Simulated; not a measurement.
Input and command of a calculation (plane waves; scalar-relativistic PAW potentials unless the input names others):

```yaml
crystal:
  lattice:
    - [3.6489754152, 0.0, 0.0]
    - [-1.8244877076, 3.1601054074, 0.0]
    - [0.0, 0.0, 32.0]
  atoms:
    - { symbol: Zr, position: [0.0, 0.0, 0.5] }
    - { symbol: S, position: [0.3333333333, 0.6666666667, 0.545581463] }
    - { symbol: S, position: [0.6666666667, 0.3333333333, 0.454418537] }
  periodic: [true, true, false]
basis:
  ecutwfc: 500
kpoints:
  mp_grid: { grid: [9, 9, 1] }
hamiltonian:
  xc: b3-lyp
scf:
  occupations: { method: gaussian, width: 0.02 }
  max_iter: 60
output:
  forces: true
  eigenvalues: true
  stress: true
```

```bash
dft run input.yaml --threads 1 --pin off --max-ram 3072MiB --backend cpu --events-out ev --progress --plain --runs-dir out
```

Task: Will this input run?

Result: The program refuses it, because of an unknown functional (hamiltonian.xc: "r2scan" → "b3-lyp"; the functional meant is spelt b3lyp). With the sound run's settings it is accepted.

Abridged log:
```
Error: YAML parse error: error: line 16 column 7: hamiltonian.xc: unknown variant `b3-lyp`, expected one of `lda`, `lda-pw`, `pw92`, `pbe`, `pbesol`, `rpbe`, `revpbe`, `blyp`, `pbe0`, `revpbe0`, `b3lyp`, `b3lyp5`, `hse06`, `wpbeh`, `hiss`, `lc_wpbe`, `cam_b3lyp`, `hf`, `r2scan`, `r2scanh`, `r2scan0`, `r2scan50`
  --> <input>:16:7
   |
14 |   mp_grid: { grid: [9, 9, 1] }
15 | hamiltonian:
16 |   xc: b3-lyp
   |       ^ hamiltonian.xc: unknown variant `b3-lyp`, expected one of `lda`, `lda-pw`, `pw92`, `pbe`, `pbesol`, `rpbe`, `revpbe`, `blyp`, `pbe0`, `revpbe0`, `b3lyp`, `b3lyp5`, `hse06`, `wpbeh`, `hiss`, `lc_wpbe`, `cam_b3lyp`, `hf`, `r2scan`, `r2scanh`, `r2scan0`, `r2scan50`
17 | scf:
18 |   occupations: { method: gaussian, width: 0.02 }
   |
```